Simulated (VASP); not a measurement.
# GaAs (R3m) in VASP: a series of runs

Aim: see how the results for GaAs move with the level of theory and the settings. Levels: PBE, r2SCAN. Tasks: single point.

All numbers are computed with VASP 6.6.1; they aren't measurements. Logs are shortened: lines on timing, memory, paths and dates and some standing lists are left out, and cuts for length are marked.

**1. The cell of the first run**

Symmetry: R3m, No. 160, trigonal system. The conventional cell has a = 4.168 Å, b = 4.168 Å, c = 9.659 Å, α = 90.00°, β = 90.00°, γ = 120.00°. Ga (site symmetry 3m) is surrounded by 4 As at 2.46 to 2.52 Å. Around As (site symmetry 3m) lie 4 Ga at 2.46 to 2.52 Å.

The cell was built by a generator and needn't be a form met in nature.

**2. Single point, PBE (epitaxial_111 strain +4.0%)**

INCAR

```
PREC     = Accurate       # precision mode
ENCUT    = 520            # plane-wave cutoff, eV
EDIFF    = 1E-6           # SCF threshold, eV
ISMEAR   = -1             # smearing method
SIGMA    = 0.02           # smearing width, eV
LREAL    = F              # projectors in reciprocal space
LASPH    = T              # aspherical terms in the spheres
NELM     = 100            # most SCF steps
ALGO     = Normal         # electronic algorithm
ISIF     = 2              # what is computed and relaxed
LWAVE    = F              # write WAVECAR
LCHARG   = F              # write CHGCAR
GGA      = PE             # functional
NBANDS   = 16             # bands
```

KPOINTS

```
regular mesh
0
Gamma
  8 8 8
```

POSCAR

```
GaAs
1.0
   -0.1060829593      2.8414587743      2.8414587743
    2.8414587743     -0.1060829593      2.8414587743
    2.8414587743      2.8414587743     -0.1060829593
Ga As
1 1
Direct
   -0.0022003448     -0.0022003448     -0.0022003448
    0.2522003448      0.2522003448      0.2522003448
```

Potentials or basis: VASP PAW PBE potentials, release 64 (Ga_d, As).

On the command line:

```
> cat potpaw_PBE.64/Ga_d/POTCAR potpaw_PBE.64/As/POTCAR > POTCAR
> mpirun -np 1 vasp_std > vasp.out
```

OUTCAR:

```text
PREC = Accurate
   ENCUT = 520
   EDIFF = 1E-6
   ISMEAR = -1
   LREAL = F
   LASPH = T
   NELM = 100
   ISIF = 2
   GGA = PE

 ion  position               nearest neighbor table
   1  0.998  0.998  0.998-   2 2.46   2 2.52   2 2.52   2 2.52
   2  0.252  0.252  0.252-   1 2.46   1 2.52   1 2.52   1 2.52

  LATTYP: Found a trigonal (rhomboedric) cell.
 ALAT       =     4.0198295395
 COS(alpha) =     0.4623438086

  Lattice vectors:

 A1 = (  -0.1060829593,   2.8414587743,   2.8414587743)
 A2 = (   2.8414587743,  -0.1060829593,   2.8414587743)
 A3 = (   2.8414587743,   2.8414587743,  -0.1060829593)

Analysis of symmetry for initial positions (statically):
=====================================================================
 Subroutine PRICEL returns:
 Original cell was already a primitive cell.

 Routine SETGRP: Setting up the symmetry group for a
 trigonal (rhombohedral) supercell.

 Subroutine GETGRP returns: Found  6 space group operations
 (whereof  6 operations were pure point group operations)
 out of a pool of 12 trial point group operations.

The static configuration has the point symmetry C_3v.

Analysis of symmetry for dynamics (positions and initial velocities):
=====================================================================
 Subroutine PRICEL returns:
 Original cell was already a primitive cell.

 Routine SETGRP: Setting up the symmetry group for a
 trigonal (rhombohedral) supercell.

 Subroutine GETGRP returns: Found  6 space group operations
 (whereof  6 operations were pure point group operations)
 out of a pool of 12 trial point group operations.

The dynamic configuration has the point symmetry C_3v.

 Subroutine INISYM returns: Found  6 space group operations
 (whereof  6 operations are pure point group operations),
 and found     1 'primitive' translations

----------------------------------------------------------------------------------------

                                     Primitive cell

  volume of cell :      48.4516

  direct lattice vectors                    reciprocal lattice vectors
    -0.106082959  2.841458774  2.841458774    -0.166406113  0.172859652  0.172859652
     2.841458774 -0.106082959  2.841458774     0.172859652 -0.166406113  0.172859652
     2.841458774  2.841458774 -0.106082959     0.172859652  0.172859652 -0.166406113

  length of vectors
     4.019829539  4.019829539  4.019829539     0.295722696  0.295722696  0.295722696

  position of ions in fractional coordinates (direct lattice)
     0.997799655  0.997799655  0.997799655
     0.252200345  0.252200345  0.252200345

  ion indices of the primitive-cell ions
   primitive index   ion index
                 1           1
                 2           2

----------------------------------------------------------------------------------------

 KPOINTS: regular mesh

Automatic generation of k-mesh.
 Grid dimensions read from file:
 generate k-points for:    8    8    8

 Generating k-lattice:

  Cartesian coordinates                     Fractional coordinates (reciprocal lattice)
    -0.020800764  0.021607456  0.021607456     0.125000000  0.000000000  0.000000000
     0.021607456 -0.020800764  0.021607456     0.000000000  0.125000000  0.000000000
     0.021607456  0.021607456 -0.020800764     0.000000000  0.000000000  0.125000000

  Length of vectors
     0.036965337  0.036965337  0.036965337

  Shift w.r.t. Gamma in fractional coordinates (k-lattice)
     0.000000000  0.000000000  0.000000000

 Subroutine IBZKPT returns following result:
 ===========================================

 Found     65 irreducible k-points:

 Following reciprocal coordinates:
            Coordinates               Weight
  0.000000  0.000000  0.000000      1.000000
  0.125000  0.000000  0.000000      6.000000
  0.250000  0.000000  0.000000      6.000000
  0.375000  0.000000  0.000000      6.000000
  0.500000  0.000000  0.000000      3.000000
  0.125000  0.125000  0.000000      6.000000
[... 16 lines left out ...]
  0.250000  0.125000  0.125000      6.000000
  0.375000  0.125000  0.125000      6.000000
 [... further k-points ...]
   k-points           NKPTS =     65   k-points in BZ     NKDIM =     65   number of bands    NBANDS=     16
   number of dos      NEDOS =    301   number of ions     NIONS =      2
   total plane-waves  NPLWV =  27000
   dimension x,y,z NGX =    30 NGY =   30 NGZ =   30
   dimension x,y,z NGXF=    60 NGYF=   60 NGZF=   60
   ions per type =               1   1
   NGX,Y,Z   is equivalent  to a cutoff of  12.41, 12.41, 12.41 a.u.
   NGXF,Y,Z  is equivalent  to a cutoff of  24.81, 24.81, 24.81 a.u.
 SYSTEM =  unknown system
   PREC   = accura    normal or accurate (medium, high low for compatibility)
   ISTART =      0    job   : 0-new  1-cont  2-samecut
   ICHARG =      2    charge: 1-file 2-atom 10-const
   ISPIN  =      1    spin polarized calculation?
   LNONCOLLINEAR =      F non collinear calculations
   LSORBIT =      F    spin-orbit coupling
   LASPH  =      T    aspherical Exc in radial PAW
   ENCUT  =  520.0 eV  38.22 Ry    6.18 a.u.   7.47  7.47  7.47*2*pi/ulx,y,z
   NELM   =    100;   NELMIN=  2; NELMDL= -5     # of ELM steps
   EDIFF  = 0.1E-05   stopping-criterion for ELM
   LREAL  =      F    real-space projection
   EDIFFG = 0.1E-04   stopping-criterion for IOM
   NSW    =      0    number of steps for IOM
   IBRION =     -1    ionic relax: 0-MD 1-quasi-New 2-CG
   NFREE  =      0    steps in history (QN), initial steepest desc. (CG)
   ISIF   =      2    stress and relaxation
   ISYM   =      2    0-nonsym 1-usesym 2-fastsym
   POTIM  = 0.5000    time-step for ionic-motion
   TEBEG  =    0.0;   TEEND  =   0.0 temperature during run
   PSTRESS=    0.0 pullay stress
   NELECT =      18.0000    total number of electrons
   NUPDOWN=      -1.0000    fix difference up-down
   EMIN   =  10.00;   EMAX   =-10.00  energy-range for DOS
   EFERMI =   0.00;   METHOD = LEGACY
   ISMEAR =    -1;   SIGMA  =   0.02  broadening in eV -4-tet -1-fermi 0-gaus
   EFERMI_NEDOS =   21; number of points for ismear=-14 and -15
   IALGO  =     38    algorithm
   IMIX   =      4    mixing-type and parameters
     AMIX     =   0.40;   BMIX     =  1.00
     AMIX_MAG =   1.60;   BMIX_MAG =  1.00
  volume/ion in A,a.u.               =      24.23       163.48
  Fermi-wavevector in a.u.,A,eV,Ry     =   1.176873  2.223968 18.844493  1.385031
  Thomas-Fermi vector in A             =   2.313230
   LORBIT       =      0    0 simple, 1 ext, 2 COOP (PROOUT), +10 PAW based schemes
   GGA     = PE    functional components
   LHFCALC =     F    Hartree Fock is set to
   AEXX    =    0.0000 exact exchange contribution
   IVDW    =     0    specifies the selected vdW correction
   LEPSILON=     F    determine dielectric tensor
   LRPA    =     F    only Hartree local field effects (RPA)
 non-spin polarized calculation
  energy-cutoff  :      520.00
  volume of cell :       48.45
 maximum number of plane-waves:      1325
 NGX is ok and might be reduce to    30
   NGX = 15   NGY = 15   NGZ = 15

 number of electron      18.0000004 magnetization

 Free energy of the ion-electron system (eV)
  ---------------------------------------------------
  ext. energy  EPLUGINS =         0.00000000
  ---------------------------------------------------
  free energy    TOTEN  =        -8.23901479 eV

  energy without entropy =       -8.23901339  energy(sigma->0) =       -8.23901409

 E-fermi :   3.4255     XC(G=0):  -9.2789

 val. band max:        3.2509889764   @ k =   0.1250   0.0000   0.0000
 cond. band min:       3.5637192136   @ k =   0.0000   0.0000   0.0000
 fundamental gap:      0.3127302372
 Fermi energy:         3.4255141035

 k-point     1 :       0.0000    0.0000    0.0000
  band No.  band energies     occupation
      1     -11.3987      2.00000
      2     -11.3961      2.00000
      3     -11.3961      2.00000
      4     -11.3337      2.00000
      5     -11.3337      2.00000
      6      -8.9445      2.00000
[... 8 lines left out ...]
     15      13.2704      0.00000
     16      13.2704      0.00000

 k-point     2 :       0.1250    0.0000    0.0000
  band No.  band energies     occupation
      1     -11.4063      2.00000
      2     -11.3948      2.00000
      3     -11.3936      2.00000
      4     -11.3341      2.00000
      5     -11.3335      2.00000
      6      -8.7856      2.00000
[... 8 lines left out ...]
     15      12.4009      0.00000
     16      12.6842      0.00000

 k-point     3 :       0.2500    0.0000    0.0000
  band No.  band energies     occupation
      1     -11.4264      2.00000
      2     -11.3892      2.00000
      3     -11.3878      2.00000
      4     -11.3346      2.00000
      5     -11.3323      2.00000
      6      -8.3442      2.00000
[... 8 lines left out ...]
     15      12.1504      0.00000
     16      12.6386      0.00000

 k-point     4 :       0.3750    0.0000    0.0000
  band No.  band energies     occupation
      1     -11.4452      2.00000
      2     -11.3845      2.00000
      3     -11.3829      2.00000
      4     -11.3342      2.00000
      5     -11.3300      2.00000
      6      -7.7665      2.00000
[... 8 lines left out ...]
     15      12.8623      0.00000
     16      13.8235      0.00000
[... 324 lines left out ...]
 k-point    22 :       0.1250    0.1250    0.1250
  band No.  band energies     occupation
      1     -11.4102      2.00000
      2     -11.3928      2.00000
      3     -11.3928      2.00000
      4     -11.3338      2.00000
      5     -11.3338      2.00000
      6      -8.7630      2.00000
[... 8 lines left out ...]
     15      12.3323      0.00000
     16      12.3323      0.00000

 k-point    23 :       0.2500    0.1250    0.1250
  band No.  band energies     occupation
      1     -11.4240      2.00000
      2     -11.3898      2.00000
      3     -11.3872      2.00000
      4     -11.3359      2.00000
      5     -11.3319      2.00000
      6      -8.4948      2.00000
[... 8 lines left out ...]
     15      12.3476      0.00000
     16      13.0414      0.00000

 k-point    24 :       0.3750    0.1250    0.1250
  band No.  band energies     occupation
      1     -11.4420      2.00000
      2     -11.3837      2.00000
      3     -11.3827      2.00000
      4     -11.3368      2.00000
      5     -11.3302      2.00000
      6      -7.9870      2.00000
[... 8 lines left out ...]
     15      13.2110      0.00000
     16      14.2085      0.00000

 [... further k-points ...]

------------------------ aborting loop because EDIFF is reached ----------------------------------------

  FORCE on cell =-STRESS in cart. coord.  units (eV):
  Direction    XX          YY          ZZ          XY          YZ          ZX
  --------------------------------------------------------------------------------------
  -------------------------------------------------------------------------------------
  Total       -0.2924620     -0.2924620     -0.2924620      0.5489079      0.5489079      0.5489079
  in kB       -9.6710205     -9.6710205     -9.6710205     18.1510762     18.1510762     18.1510762
  external PRESSURE =      -9.6710205 kB  Pullay stress =       0.0000000 kB

 VOLUME and BASIS-vectors are now :
 -----------------------------------------------------------------------------
  energy-cutoff  :      520.00
  volume of cell :       48.45
      direct lattice vectors                 reciprocal lattice vectors
    -0.106082959  2.841458774  2.841458774    -0.166406113  0.172859652  0.172859652
     2.841458774 -0.106082959  2.841458774     0.172859652 -0.166406113  0.172859652
     2.841458774  2.841458774 -0.106082959     0.172859652  0.172859652 -0.166406113

 POSITION                                       TOTAL-FORCE (eV/Angst)
 -----------------------------------------------------------------------------------
      5.56456      5.56456      5.56456        -0.032908     -0.032908     -0.032908
      1.40648      1.40648      1.40648         0.032908      0.032908      0.032908
 -----------------------------------------------------------------------------------
    total drift:                                0.000483      0.000483      0.000483

  FREE ENERGIE OF THE ION-ELECTRON SYSTEM (eV)
  ---------------------------------------------------
  free  energy   TOTEN  =        -8.2390147913 eV

  energy  without entropy=       -8.2390133879  energy(sigma->0) =       -8.23901409
```

Wall time 34 s (1 thread of Intel Xeon Platinum 8559C (Emerald Rapids), shared host); peak memory 0.2 GiB.

What came out:

```
Free energy            : -8.2390 eV
Pressure               : -1.0 GPa
Largest force          : 0.057 eV/Å
Band gap on the k mesh : 0.31 eV, indirect (least direct gap 0.36 eV)
```

Forces on the atoms (eV/Å):
```
Ga  -0.033 -0.033 -0.033
As   0.033  0.033  0.033
```

A k mesh can miss the band edges.

**3. Single point, r2SCAN (epitaxial_111 strain +4.0%)**

POSCAR is that of step 2.

INCAR.step1

```
ALGO = Normal ; EDIFF = 1E-4
ENCUT = 520 ; GGA = PE
ISMEAR = -1 ; LASPH = True
LCHARG = False ; LREAL = False
LWAVE = True ; NBANDS = 16
NELM = 80 ; PREC = Accurate
SIGMA = 0.02
```

INCAR.step2

```
ALGO = Normal ; EDIFF = 1E-6
ENCUT = 520 ; ISIF = 2
ISMEAR = -1 ; ISTART = 1
LASPH = True ; LCHARG = True
LELF = True ; LMIXTAU = True
LREAL = False ; LVHAR = True
LWAVE = False ; METAGGA = R2SCAN
NBANDS = 16 ; NELM = 80
PREC = Accurate ; SIGMA = 0.02
```

KPOINTS

```
k-points
0
Gamma
  8 8 8
```

Potentials or basis: VASP PAW PBE potentials, release 64 (Ga_d, As).

On the command line:

```
> cat potpaw_PBE.64/Ga_d/POTCAR potpaw_PBE.64/As/POTCAR > POTCAR
> cp INCAR.step1 INCAR
> mpirun -np 1 vasp_std > vasp.out
> cp INCAR.step2 INCAR
> mpirun -np 1 vasp_std > vasp.out
```

Run time: 1.8 min. Hardware: 1 thread of Intel Xeon Platinum 8559C (Emerald Rapids), shared host; peak memory 0.2 GiB.

It converged, with:

| Quantity | Value |
| --- | --- |
| Free energy | -26.9830 eV |
| Pressure | -3.8 GPa |
| Largest force | 0.008 eV/Å |
| Band gap on the k mesh | 0.35 eV, direct |

Forces on the atoms (eV/Å):
```
Ga  -0.005 -0.005 -0.005
As   0.005  0.005  0.005
```

Stress tensor (GPa, compression positive):
```
-3.77  1.92  1.92
 1.92 -3.77  1.92
 1.92  1.92 -3.77
```

Levels at points of the mesh, in eV from the valence-band top:
```tsv
k point	band 7	band 8	band 9	band 10	band 11	band 12
(0.00, 0.00, 0.00)	-0.22	-0.22	0.00	0.35	3.72	3.72
(0.50, 0.00, 0.00)	-6.57	-1.17	-1.02	1.19	4.81	5.07
(0.50, 0.50, 0.00)	-6.78	-2.83	-2.43	1.52	2.10	9.77
(0.50, 0.50, 0.50)	-6.48	-1.43	-1.43	0.54	4.60	4.60
```

Caveat: the PAW data sets were made with another functional, which shifts forces and pressure a little. A k mesh can miss the band edges.
